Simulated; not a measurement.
# Al4GaRu2: competing structures

Level of theory: DFT PBE, scalar-relativistic, plane waves, PAW. All cells share a 420 eV cutoff and Γ-centred k meshes spaced at most about 0.3 Å⁻¹ (about 0.25 or finer for metals, 2π included). No spin polarisation.

Energies over the elements count from the elements' standard structures at the same level, with no fitted energy shifts.

All energies are static (0 K, no zero-point motion). Larger cells and other orderings weren't all tried, so the list isn't exhaustive.

Invented guesses were relaxed alike, and ends that match in structure were merged. ΔE counts from the first row. Coordination counts all near atoms (those within 1.25 times the shortest distance at each site; a plus sign parts nearer from farther groups). The ends were matched against large subsets of the Crystallography Open Database and the Materials Project, so a missing match doesn't prove that a structure is unreported.

```csv
#,reached from,type and space group,atoms,Å³/atom,coordination,ΔE (meV/atom),gap on mesh (eV),in databases
1,a cell proposed by chemical analogy,C2/m (No. 12),7,15.9,"Al 11, Ga 2+8, Ru 9+1",0,0.00,no match
2,random cell,P4/mmm (No. 123),7,15.4,"Al 12, Ga 14, Ru 8+4",152,0.00,no match
3,a cell proposed by chemical analogy,P4/mbm (No. 127),14,15.3,"Al 10, Ga 10, Ru 12",169,0.00,no match
```

The lowest: Space group C2/m (No. 12), monoclinic, a = 6.740 Å, b = 7.531 Å, c = 4.382 Å, β = 93.1°. Al is surrounded by 4 Ru at 2.58–2.66 Å, 1 Al at 2.60 Å, 2 Al at 2.79 Å, 2 Ga at 2.81–2.96 Å and 2 Al at 3.03–3.11 Å; around Ga lie 2 Ru at 2.46 Å and 8 Al at 2.81–2.96 Å; around Ru lie 1 Ga at 2.46 Å, 8 Al at 2.58–2.66 Å and 2 Ru at 3.06–3.13 Å. Its energy over the elements is −0.53 eV/atom. A negative formation energy is needed for stability but isn't enough: competing phases decide. An observed structure of this formula, if there is one, may be missing.

Space group C2/m (No. 12). a = 6.740 Å, b = 7.531 Å, c = 4.382 Å, α = 90.00°, β = 93.05°, γ = 90.00°
```
atom  site  symmetry       x       y       z
  Al    8j         1  0.6597  0.3150  0.2561
  Ga    2b       2/m  0.5000  0.0000  0.0000
  Ru    4i         m  0.8373  0.0000  0.2423
```

The second: Space group P4/mmm (No. 123), tetragonal, a = 6.049 Å, c = 2.945 Å. Around Al lie 4 Ru at 2.60 Å, 2 Ga at 2.71 Å, 4 Al at 2.83–2.94 Å and 2 Al at 3.22 Å; Ga is surrounded by 8 Al at 2.71 Å, 2 Ga at 2.94 Å and 4 Ru at 3.02 Å; Ru is surrounded by 8 Al at 2.60 Å, 2 Ru at 2.94 Å and 2 Ga at 3.02 Å. Counting all near atoms, the first has Al 11, Ga 2+8, Ru 9+1 and the second has Al 12, Ga 14, Ru 8+4. Cells relaxed within their symmetry can be saddle points. Some candidate types were left out of the draw beforehand, so a known form may be missing.
